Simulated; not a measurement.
Input

```yaml
crystal:
  lattice:
    - [-3.4404267867, 3.4422315261, 1.3991432956]
    - [3.4422315261, -3.4404267867, 1.3991432956]
    - [1.822625415, 1.822625415, -1.3958379121]
  atoms:
    - { symbol: Ta, position: [0.9999894505, 1.05495e-05, 1.0] }
    - { symbol: Ta, position: [0.7500105495, 0.2499894505, 0.5] }
hamiltonian:
  xc: lda
  pseudopotentials:
    kind: paw
    paw:
      Ta: "pseudopotentials/Ta.paw"
basis:
  ecutwfc: 420
  fft_grid_basis: typed
kpoints:
  mp_grid: { grid: [21, 21, 20], shift: [0, 0, 0] }
magnetization:
  spin_polarized: false
scf:
  occupations: { method: fermi_dirac, width: 0.1 }
```

Output

```
Warning: the record states the generating functional pbe (its physics header spells it `PBE`), which answers neither for hamiltonian.xc's functional nor for the lda family's — results may be inconsistent (PPs are generated against a specific XC)
Engine: dft, aarch64-unknown-linux-gnu
Pseudopotentials: kind: paw
Pseudopotential: Ta, paw, valence charge 13, recommended cutoff 420 eV (normal) 
Functional definition: SPW92
  exchange = slater_x
  correlation = pw_c
Crystal: 2 atoms, lattice volume = 35.120 Å³
Basis set: ecut = 420 eV, 677 PW (Γ)
Bands: 17, of which v1, the nominal top of the filled ones, is band 13 counted from 1 (12 counted from 0)
Symmetry: 4 space group operations
Space group: C2/c (ITA 15), of the structure as read, at distance tolerance 3.3e-5 Å
k-points: 2321 of 8820
Non-local potential: Ta, projectors of the file, l = 0: 3, l = 1: 2, l = 2: 2, l = 3: 1
PAW form: soft (Blöchl's): semilocal exchange-correlation on the pseudo side does not see the compensation charge
PAW frozen core: Ta, regenerated for the run's functional, and the local potential with it (the file was generated under x = pbe(κ = 0.804, μ = 0.2195149727645171), c = pbe(β = 0.06672455060314922))
PAW one-centre angular grid: Ta, 590 points (default); XC on 64 Gauss nodes
Initial density: superposition of atomic densities (neutral atoms: chi_scale 0, normalization atom), corrected by the library's trained network
Initial wavefunctions: pseudopotential atomic-orbital guess
Functional: x = slater, c = lda
SCF iter   1: F=—  HF=-19364.959004 eV  |F-HF|=—  |Δ(HF+E_count)|=         —  Δρ=8.20e-3  dr2=1.75e-2  ethr=1.77e-3  ⟨swp⟩=5.2  Hψ=175590  notcnv=0
SCF iter   2: F=—  HF=-19364.955514 eV  |F-HF|=—  |Δ(HF+E_count)|=   3.49e-3  Δρ=5.00e-3  dr2=7.23e-3  ethr=6.73e-5  ⟨swp⟩=1.2  Hψ=59755  notcnv=0
SCF iter   3: F=—  HF=-19364.953176 eV  |F-HF|=—  |Δ(HF+E_count)|=   2.34e-3  Δρ=5.19e-4  dr2=4.14e-5  ethr=2.78e-5  ⟨swp⟩=2.0  Hψ=51320  notcnv=0
SCF iter   4: F=—  HF=-19364.953155 eV  |F-HF|=—  |Δ(HF+E_count)|=   2.13e-5  Δρ=1.31e-4  dr2=2.17e-6  ethr=1.59e-7  ⟨swp⟩=2.0  Hψ=70662  notcnv=0
SCF iter   5: F=—  HF=-19364.953155 eV  |F-HF|=—  |Δ(HF+E_count)|=   2.71e-7  Δρ=2.29e-5  dr2=3.30e-7  ethr=8.33e-9  ⟨swp⟩=2.0  Hψ=51552  notcnv=0
SCF iter   6: F=—  HF=-19364.953155 eV  |F-HF|=—  |Δ(HF+E_count)|=   4.99e-8  Δρ=1.77e-5  dr2=4.82e-7  ethr=3.85e-10  ⟨swp⟩=3.0  Hψ=96192  notcnv=0
SCF iter   7: F=-19364.953155 eV  HF=-19364.953155 eV  |F-HF|=8.30e-8  |Δ(HF+E_count)|=   9.22e-8  Δρ=8.61e-6  dr2=9.27e-8  ethr=3.85e-10  ⟨swp⟩=1.1  Hψ=99326  notcnv=0
SCF 1 converged in 7 iterations: F = -19364.953155 eV  dr2 = 9.27e-8
SCF converged after 7 iterations
Free energy (F): -19364.953155 eV
Harris-Foulkes:  -19364.953155 eV  (|F-HF|=8.30e-8)
Internal energy: -19364.884484 eV  (E = F + TS)
E sigma→0 (E₀):  -19364.918819 eV
Entropy (-TS):   -0.068671 eV (-34.336 meV/atom)
Fermi energy:    19.069037 eV
--- Per-component energies (eV) ---
  E_band       = -200.579735
  E_kinetic    = 735.168496
  E_local      = -1085.686293  (includes V_loc(G=0)·N_el)
  E_nonlocal   = 42.058426
  E_hartree    = 376.772351
  E_xc         = -434.439398
  E_vxc        = -409.123915  (∫ρ·V_xc dr)
  E_paw        = -16298.218249  (= ΣΔE_a)
  E_vpaw       = -236.541230  (= ΣTr[D̂ρ^β])
  E_aug_tail   = 0.000275  (compensation charges beyond the density's cutoff)
  E_ewald      = -2701.057898
  E_core_change = 0.517806  (= ΣΔE_core)
  E_smearing   = -0.068671  (= −TS)
  E_closure    = 0.000000  (closes the sum)
  Σ components = -19364.953155   (vs F -19364.953155, Δ=0.00e0)
```

Command:

```sh
dft run input.yaml --threads 2 --pin off --max-ram 5120MiB --backend cpu --events-out ev --progress --plain --runs-dir out
```

On 2 threads of Arm Neoverse V1 (shared host) this took about 35 s of wall time and 70 s of CPU time.
